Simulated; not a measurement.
The elements of this relaxed trial crystal are hidden behind letters.

```
lattice vectors (Å)
   7.0938    0.0000    0.0000
  -3.5469    6.1434    0.0000
   0.0000    0.0000   15.5723
fractional positions
X 0.0000 0.5000 0.1667
X 0.5000 0.5000 0.8333
X 0.5000 0.0000 0.5000
Z 0.5000 0.5000 0.3333
Z 0.5000 0.0000 0.0000
Z 0.0000 0.5000 0.6667
Q 0.7839 0.5956 0.2542
Q 0.8116 0.5956 0.7458
Q 0.2161 0.4044 0.2542
Q 0.1884 0.4044 0.7458
Q 0.7839 0.1884 0.0791
Q 0.8116 0.2161 0.5875
Q 0.2161 0.8116 0.0791
Q 0.1884 0.7839 0.5875
Q 0.4044 0.2161 0.4125
Q 0.5956 0.7839 0.4125
Q 0.5956 0.8116 0.9209
Q 0.4044 0.1884 0.9209
```

The calculation used DFT PBE, scalar-relativistic, plane waves, PAW. Plane waves to 420 eV, a 6×6×2 mesh through Γ for the 18-atom cell and 0.02 eV Gaussian smearing; no spin polarisation.

| Property | Result |
| --- | --- |
| Space group | P6_222 (No. 180) |
| Conventional cell | a = 7.094 Å, c = 15.572 Å |
| Volume per atom | 37.70 Å³ |
| Density | 1.29 g/cm³ |
| Energy over the elements | −1.660 eV/atom |
| Gap on the 6×6×2 mesh of the 18-atom cell | 5.43 eV |

Energies are uncorrected and count from the elements' standard states at the same level.

Question: X is an s-block element of period 2, Z is a p-block element of period 3 and Q is a p-block element of period 3. Which elements are they?

Answer: X = Li, Z = Al, Q = Cl, so the formula is LiAlCl4. Density times volume gives a mean mass of 1.29 × 37.70/1.6605 = 29.3 u per atom, and this set has 29.3 u. Among the elements that the hints allow, noble gases aside, only these give it. Around Li lie 4 Cl at 2.39 Å; Al has 4 Cl at 2.16 Å; Cl is surrounded by 1 Al at 2.16 Å and 1 Li at 2.39 Å.

Kohn–Sham gaps at this level usually fall short of measured ones. Symmetry constrained the relaxation, so the result can be a saddle point.

Wall times with 18 atoms in the input, where recorded: PBE single point, 14 s; PBE cell relaxation (2 runs), 2.7 to 4.9 min each. They ran on one thread of Arm Neoverse V1. Launch command: `dft run input.yaml --threads 1 --pin off --max-ram 2560MiB --backend cpu --events-out ev --progress --plain --runs-dir out`. Each time covers all that its run computed. The hosts were shared, and the program was a development build.
